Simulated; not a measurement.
SrBr2, CdCl2 type (no longer in that coordination), relaxed with r2SCAN+rVV10: 3 runs, each a calculation of independent-particle optics. The symmetry is Fm-3m (No. 225, cubic); a = 7.349 Å in the conventional setting, 33.08 Å³ an atom. Sr has 8 Br at 3.18 Å; Br has 4 Sr at 3.18 Å. Simulation only: spin-unpolarised, and no claim that this is the phase found in nature.

```
CELL_PARAMETERS angstrom
2.59881 1.50042 4.24184
-2.59881 1.50042 4.24184
0.00000 -3.00085 4.24184
ATOMIC_POSITIONS crystal
Sr 0.00000 0.00000 0.00000
Br 0.25007 0.25007 0.25007
Br 0.74993 0.74993 0.74993
```

On meshes this coarse, single peaks can be features of the mesh. No local fields, no excitons; the zone sum runs over the cells of the mesh, and ε∞ includes the bands left out of the spectrum. Up to four peaks are listed, those above 15 % of the tallest and inside the complete range; the four can differ from row to row.

| functional | k mesh | broadening (eV) | scissors (eV) | range (eV) | direct gap on the mesh before scissors (eV) | ε∞ xx | ε∞ yy | ε∞ zz | complete up to (eV) | tallest peaks of mean ε₂ (eV) |
| --- | --- | --- | --- | --- | --- | --- | --- | --- | --- | --- |
| PBE | 4×4×4 | 0.1 | 0.00 | 0–19 | 4.49 | 3.68 | 3.68 | 3.67 | 19.0 | 6.55 6.90 7.65 8.40 |
| r2SCAN | 4×4×4 | 0.1 | 0.00 | 0–19 | 4.97 | 3.36 | 3.36 | 3.36 | 19.0 | 7.30 8.20 9.15 9.70 |
| PBE | 4×4×4 | 0.1 | 1.13 (to HSE06) | 0–19 | 4.49 | 3.36 | 3.36 | 3.36 | 19.0 | 7.65 8.00 8.75 9.50 |

The fundamental gap is indirect (4.26 eV with PBE on 4×4×4); the table holds the direct one.

The runs are scalar-relativistic, without spin-orbit coupling.

Run times: 3 timed runs behind this (inputs of 3 atoms) took 6.5 to 11 s of wall time each, on 4 threads of Arm Neoverse V2. Launch command: `dft run input.yaml --threads 4 --pin off --max-ram 3686MiB --backend cpu --events-out ev --progress --plain --runs-dir out`. The hosts were shared with other jobs. The program was a development build.
